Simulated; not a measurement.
SnFCl as a Janus 1T monolayer at its r2SCAN geometry, run in a PAW code at 3 levels of theory. All values are calculated for a non-magnetic cell, which may be hypothetical.

The PBE+SOC input:
```yaml
crystal:
  lattice:
    - [4.0258533072, 0.0, 0.0]
    - [-2.0129266536, 3.486491236, 0.0]
    - [0.0, 0.0, 28.8381493552]
  atoms:
    - { symbol: Sn, position: [0.0, 0.0, 0.3233758267] }
    - { symbol: F, position: [0.3333333333, 0.6666666667, 0.3463071653] }
    - { symbol: Cl, position: [0.6666666667, 0.3333333333, 0.2665768099] }
  periodic: [true, true, false]
kpoints:
  mp_grid: { grid: [12, 12, 1] }
  band_path:
    path:
      - [0.0, 0.0, 0.0]
      - [0.5, 0.0, 0.0]
      - [0.3333333333, 0.3333333333, 0.0]
      - [0.0, 0.3333333333, 0.0]
    npoints: 1
hamiltonian:
  xc: pbe
scf:
  occupations: { method: fixed }
  n_extra_bands: 8
magnetization:
  noncollinear: true
  spin_orbit: true
output:
  forces: true
  stress: true
  eigenvalues: true
  write_density: true
  write_potential: true
  elf: true
  volumetric_format: npy
```

Main results, then, where recorded, the levels near the gap in eV from the Fermi energy (columns number the bands from 0), one row a point of the path (Γ, M, K, Γ–M (0.67)):
```
Crystal: 3 atoms, lattice volume = 404.775 Å³
Symmetry: 6 space group operations + 6 with time reversal
Magnetic group: BNS 156.50 (UNI 1280)
```
```
Basis set: ecut = 420 eV, 7933 PW (Γ)
k-points: 19 of 144 (time reversal used)
SCF converged after 10 iterations
Free energy (F): -7916.023685 eV
Fermi energy:    -6.267852 eV
--- Forces (eV/Å), atoms counted from 1 ---
  atom   1  Sn      0.00000      0.00000    -0.07076
  atom   2  F       0.00000      0.00000      0.22383
  atom   3  Cl      0.00000      0.00000    -0.15309
--- 2D stress c σ (N/m, compression-positive) ---
        0.879061       0.000000       0.000000
        0.000000       0.879061       0.000000
        0.000000       0.000000       0.000000
  P = ½ c Tr σ = 0.8791 N/m
```
```tsv
band_18	band_19	band_20	band_21	band_22	band_23	band_24	band_25	band_26	band_27	band_28	band_29	band_30	band_31	band_32	band_33
-3.803	-3.803	-3.023	-3.023	-1.834	-1.834	-1.737	-1.737	-1.047	-1.047	2.644	2.644	5.114	5.114	5.426	5.426
-4.150	-4.150	-2.931	-2.931	-2.131	-2.131	-1.958	-1.958	-0.344	-0.344	3.483	3.483	4.389	4.389	6.158	6.158
-3.777	-3.763	-3.199	-3.181	-2.366	-2.325	-1.958	-1.957	-0.013	0.000	4.092	4.265	4.594	4.702	5.108	5.286
-4.039	-4.033	-2.843	-2.840	-2.271	-2.226	-1.924	-1.918	-0.442	-0.402	3.132	3.351	4.495	4.772	5.982	6.010
```

The PBE+SOC gap is indirect, 2.64 eV (K to Γ), below the direct gap of 3.53 eV at Γ–M (0.67 of the way from Γ).

**Question.** In the first input these blocks are replaced (the band path and keys that only write files left aside):
```yaml
kpoints:
  mp_grid: { grid: [6, 6, 1] }
hamiltonian:
  xc: hse06
scf:
  occupations: { method: fixed }
  n_extra_bands: 4
```
(magnetization left out)
What comes out?

**Answer.**
```
Basis set: ecut = 420 eV, 7933 PW (Γ)
k-points: 7 of 36 (time reversal used)
Exchange kernel: α = 0.2500, screened, ω = 0.2079 Å⁻¹, Wigner–Seitz truncation, v(0) = 1046.7914 eV·Å³, q-mesh 6×6×1
hybrid outer 1: dexx = +8.330e-3 eV, tail = 5.21e-5 eV
hybrid outer 2: dexx = +3.434e-7 eV, tail = 1.06e-8 eV, Δε = 5.63e-3 eV, ΔF = 1.16e-2 eV/Å
hybrid outer 3: dexx = +1.717e-10 eV, tail = 2.44e-10 eV, Δε = 6.46e-5 eV, ΔF = 1.18e-4 eV/Å
hybrid SCF converged: 3 outer / 17 inner (+4 warm-up)
Free energy (F): -7918.208029 eV
Fermi energy:    -6.900250 eV
--- Forces (eV/Å), atoms counted from 1 ---
  atom   1  Sn      0.00000      0.00000    -0.11831
  atom   2  F       0.00000      0.00000      0.09823
  atom   3  Cl      0.00000      0.00000      0.01997
--- 2D stress c σ (N/m, compression-positive) ---
        0.304359       0.000000       0.000000
        0.000000       0.304359       0.000000
        0.000000       0.000000       0.000000
  P = ½ c Tr σ = 0.3044 N/m
```
```tsv
band_9	band_10	band_11	band_12	band_13	band_14	band_15	band_16
-4.717	-3.781	-2.068	-2.068	-1.120	3.598	6.085	6.485
-4.883	-3.650	-2.490	-2.302	-0.352	4.521	5.367	7.331
-4.601	-3.713	-2.806	-2.339	0.000	5.365	5.589	6.232
-4.813	-3.507	-2.636	-2.248	-0.440	4.228	5.688	7.153
```
With HSE06 the valence top lies at K and the conduction bottom at Γ, 3.60 eV higher; the smallest vertical gap, at Γ–M (0.67 of the way from Γ), is 4.67 eV. The mean stress, +0.3 N/m, is small, and the program warns that its thresholds are loose for a hybrid's stress.

PBE0. Against the first input these blocks differ (the band path and keys that only write files left aside):
```yaml
kpoints:
  mp_grid: { grid: [6, 6, 1] }
hamiltonian:
  xc: pbe0
scf:
  occupations: { method: fixed }
  n_extra_bands: 4
```
(magnetization left out)

```
Basis set: ecut = 420 eV, 7933 PW (Γ)
k-points: 7 of 36 (time reversal used)
Exchange kernel: α = 0.2500, full range, Wigner–Seitz truncation, v(0) = 20408.4372 eV·Å³, q-mesh 6×6×1
hybrid outer 1: dexx = +1.220e-2 eV, tail = 5.93e-5 eV
hybrid outer 2: dexx = +1.010e-6 eV, tail = 1.25e-8 eV, Δε = 4.30e-3 eV, ΔF = 1.02e-2 eV/Å
hybrid outer 3: dexx = +4.510e-10 eV, tail = 7.00e-10 eV, Δε = 6.22e-5 eV, ΔF = 1.89e-4 eV/Å
hybrid SCF converged: 3 outer / 16 inner (+4 warm-up)
Free energy (F): -7917.785697 eV
Fermi energy:    -7.278831 eV
--- Forces (eV/Å), atoms counted from 1 ---
  atom   1  Sn      0.00000      0.00000    -0.12032
  atom   2  F       0.00000      0.00000      0.09351
  atom   3  Cl      0.00000      0.00000      0.02681
--- 2D stress c σ (N/m, compression-positive) ---
        0.277857       0.000000       0.000000
        0.000000       0.277857       0.000000
        0.000000       0.000000       0.000000
  P = ½ c Tr σ = 0.2779 N/m
```
```tsv
band_9	band_10	band_11	band_12	band_13	band_14	band_15	band_16
-4.755	-3.822	-2.079	-2.079	-1.133	4.319	6.593	7.228
-4.929	-3.687	-2.513	-2.316	-0.358	5.248	6.102	8.081
-4.645	-3.749	-2.833	-2.358	0.000	6.107	6.317	6.975
-4.858	-3.542	-2.662	-2.262	-0.446	4.953	6.424	7.902
```

With PBE0 the valence top lies at K and the conduction bottom at Γ, 4.32 eV higher; the smallest vertical gap, at Γ–M (0.67 of the way from Γ), is 5.40 eV. The mean stress, +0.3 N/m, is small, and the program warns that its thresholds are loose for a hybrid's stress.

Small level splittings and stresses of the hybrids carry the error of their coarser meshes.

Totals of different functionals, or with and without spin-orbit coupling, can't be compared.

Only the levels marked +SOC include spin-orbit coupling.

The meshes of the hybrids are coarse, so their gaps aren't converged to the digits shown.

For some runs the program warns that the potential is rough where the density is thin, which bears on empty states near the vacuum.

Time and hardware: 6 timed runs behind this (inputs of 3 atoms) took 3.4 s to 1.7 min of wall time each (median 21 s), on 4 threads of Intel Xeon 6975P-C (Granite Rapids). For example: PBE band structure, 3.4 s; r2SCAN relaxation, 11 s; PBE relaxation, 27 s; HSE06 single point, 98 s; PBE0 single point, 1.7 min. Launch command: `dft run input.yaml --threads 4 --pin off --max-ram 5529MiB --backend cpu --events-out ev --progress --plain --runs-dir out`. This isn't a like-for-like benchmark. The hosts were shared with other jobs. The program was a development build.
